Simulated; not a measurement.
## Structure optimisation: iridium, beta-Sn type

Method: DFT, r2SCAN, plane waves (500 eV) with PAW, scalar-relativistic. The PAW files were generated under PBE, with cores re-solved for the functional.

k-point mesh 14×14×9, Fermi-Dirac smearing 0.05 eV, starting moments 1.00 ×2 μB. Cell and atoms relax.

Starting structure:

```
Ir
1.0
    -2.38726    2.38726    1.30344
     2.38726   -2.38726    1.30344
     2.38726    2.38726   -1.30344
Ir
2
Direct
  0.00000 0.00000 0.00000
  0.75000 0.25000 0.50000
```

Q: The pressure at the start is 23.0 GPa. By how much does the volume change?

A: From 14.86 to 15.49 Å³ per atom, 4.3 %. The final cell has a = 2.657 Å, b = 6.552 Å, c = 3.559 Å.

The cell has left the beta-Sn structure type; it ends in Cmcm.

Q: How much energy does the relaxation gain?

A: 321.6 meV per atom.

Path of the relaxation (the plane waves are chosen anew near the end, which can shift the energy a little):

```
step  E − E(final) (meV/atom)  V (Å³/atom)  P (GPa)  max force (eV/Å)
   0                   321.61       14.857    22.99             0.004
   1                   247.76       16.275    -6.89             0.000
   2                   237.50       15.961    -1.35             0.001
   3                   234.24       15.898    -0.18             0.042
   4                   224.19       15.905    -0.63             0.010
   5                   180.35       15.774    -0.09             0.228
   6                   126.19       15.646     0.27             0.324
   7                    65.15       15.514     0.91             0.384
   8                    10.77       15.356     3.35             0.026
   9                     5.87       15.417     1.52             0.018
  10                     5.10       15.468     0.20             0.011
  11                     5.08       15.478     0.02             0.002
  12                     5.08       15.479    -0.01             0.001
  13                     5.08       15.479     0.00             0.000
  14                     0.31       15.479     0.39             0.000
  15                     0.01       15.486     0.09             0.003
  16                     0.01       15.492     0.01             0.000
  17                     0.00       15.492     0.01             0.000
```

The k-point mesh keeps fewer symmetry operations than the starting structure has, so the cell can leave it.

Q: Which magnetic state does it end in?

A: non-magnetic.

Run time: a run of the r2SCAN relaxation behind this (2 atoms in its input) took 15 min on 2 threads of Arm Neoverse V1, with a peak memory of 0.9 GiB. The command was `dft run input.yaml --threads 2 --pin off --max-ram 6144MiB --backend cpu --events-out ev --progress --plain --runs-dir out`. The host was shared, so the time is rough. The program was a development build.
